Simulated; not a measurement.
A free-standing MoSi2N4-type monolayer of ZrSi2N4 at its r2SCAN geometry, run in a plane-wave code at 2 levels of theory. The calculation is spin-unpolarised, and the structure need not be a phase that has been made.

The r2SCAN input:
```yaml
crystal:
  lattice:
    - [3.040853344, 0.0, 0.0]
    - [-1.520426672, 2.6334562451, 0.0]
    - [0.0, 0.0, 37.8565758632]
  atoms:
    - { symbol: Zr, position: [0.0, 0.0, 0.3434013696] }
    - { symbol: "N", position: [0.3333333333, 0.6666666667, 0.3761129997] }
    - { symbol: "N", position: [0.6666666667, 0.3333333333, 0.3106897395] }
    - { symbol: Si, position: [0.3333333333, 0.6666666667, 0.422058472] }
    - { symbol: Si, position: [0.6666666667, 0.3333333333, 0.2647442672] }
    - { symbol: "N", position: [0.6666666667, 0.3333333333, 0.4343231027] }
    - { symbol: "N", position: [0.3333333333, 0.6666666667, 0.2524796365] }
  periodic: [true, true, false]
kpoints:
  mp_grid: { grid: [12, 12, 1] }
  band_path:
    path:
      - [0.0, 0.0, 0.0]
      - [0.5, 0.0, 0.0]
      - [0.3333333333, 0.3333333333, 0.0]
      - [0.0, 0.5, 0.0]
    npoints: 1
hamiltonian:
  xc: r2scan
scf:
  occupations: { method: fixed }
  n_extra_bands: 5
output:
  forces: true
  stress: true
  eigenvalues: true
  write_density: true
  write_potential: true
  elf: true
  volumetric_format: npy
```

Main results, then, where recorded, the levels near the gap in eV from the Fermi energy (columns number the bands from 0), one row a point of the path (Γ, M, K, M):
```
Crystal: 7 atoms, lattice volume = 303.154 Å³
Symmetry: 12 space group operations
Space group: P-3m1 (ITA 164)
```
```
Basis set: ecut = 500 eV, 7795 PW (Γ)
k-points: 19 of 144
SCF converged after 9 iterations
Free energy (F): -7020.751543 eV
Fermi energy:    -6.622212 eV
--- Forces (eV/Å), atoms counted from 1 ---
  atom   1  Zr      0.00000      0.00000      0.00000
  atom   2  N       0.00000      0.00000      0.00167
  atom   3  N       0.00000      0.00000    -0.00167
  atom   4  Si      0.00000      0.00000    -0.00222
  atom   5  Si      0.00000      0.00000      0.00222
  atom   6  N       0.00000      0.00000      0.00059
  atom   7  N       0.00000      0.00000    -0.00059
--- 2D stress c σ (N/m, compression-positive) ---
        0.003389       0.000000       0.000000
        0.000000       0.003389       0.000000
        0.000000       0.000000       0.000000
  P = ½ c Tr σ = 0.0034 N/m
```
```tsv
band_15	band_16	band_17	band_18	band_19	band_20	band_21	band_22
-2.527	-2.222	-1.281	0.000	0.000	3.229	3.905	3.905
-3.027	-2.464	-1.340	-0.439	-0.408	1.372	4.146	4.661
-3.641	-2.781	-1.227	-0.900	-0.900	4.782	4.782	5.025
-3.027	-2.464	-1.340	-0.439	-0.408	1.372	4.146	4.661
```

With r2SCAN the valence top lies at Γ and the conduction bottom at M, 1.37 eV higher; the smallest vertical gap, at M, is 1.78 eV.

PBE0. Against the first input these blocks differ (the band path and keys that only write files left aside):
```yaml
kpoints:
  mp_grid: { grid: [6, 6, 1] }
hamiltonian:
  xc: pbe0
```

```
Basis set: ecut = 420 eV, 5887 PW (Γ)
k-points: 7 of 36
hybrid outer 1: dexx = +3.413e-2 eV, tail = 4.64e-5 eV
hybrid outer 2: dexx = +1.376e-6 eV, tail = 1.68e-8 eV, Δε = 6.40e-3 eV, ΔF = 1.10e-2 eV/Å
hybrid SCF converged: 2 outer / 12 inner (+5 warm-up)
Free energy (F): -7001.994959 eV
Fermi energy:    -7.536991 eV
--- Forces (eV/Å), atoms counted from 1 ---
  atom   1  Zr      0.00000      0.00000      0.00000
  atom   2  N       0.00000      0.00000    -0.28462
  atom   3  N       0.00000      0.00000      0.28462
  atom   4  Si      0.00000      0.00000      0.01443
  atom   5  Si      0.00000      0.00000    -0.01443
  atom   6  N       0.00000      0.00000    -0.05817
  atom   7  N       0.00000      0.00000      0.05817
--- 2D stress c σ (N/m, compression-positive) ---
       -1.545552       0.000000       0.000000
        0.000000      -1.545552       0.000000
        0.000000       0.000000       0.000000
  P = ½ c Tr σ = -1.5456 N/m
```
```tsv
band_15	band_16	band_17	band_18	band_19	band_20	band_21	band_22
-2.648	-2.441	-1.370	0.000	0.000	4.789	5.508	5.508
-3.314	-2.655	-1.523	-0.544	-0.469	2.706	5.551	6.145
-3.941	-3.083	-1.412	-1.065	-1.065	6.377	6.377	6.629
-3.314	-2.655	-1.523	-0.544	-0.469	2.706	5.551	6.145
```

PBE0 gives an indirect gap of 2.71 eV, from Γ to M; the least direct gap is 3.17 eV at M. With the atoms held, the mean in-plane stress is -1.5 N/m (compression positive). (The program warns that its thresholds are loose for a hybrid's stress.)

Small level splittings and stresses of the hybrids carry the error of their coarser meshes.

Totals of different functionals can't be compared.

The meshes of the hybrids are coarse, so their gaps aren't converged to the digits shown.

For some runs the program warns that the potential is rough where the density is thin, which bears on empty states near the vacuum.

Wall times with 7 atoms in the input: PBE band structure, 5.6 s; r2SCAN single point, 12 s; PBE relaxation, 25 s; r2SCAN relaxation, 39 s; PBE0 single point, 96 s. They ran on 4 threads of Arm Neoverse V1. Launch command: `dft run input.yaml --threads 4 --pin off --max-ram 5529MiB --backend cpu --events-out ev --progress --plain --runs-dir out`. The times give a sense of scale, and aren't a controlled comparison. The hosts were shared, so the times are rough. The program was a development build.
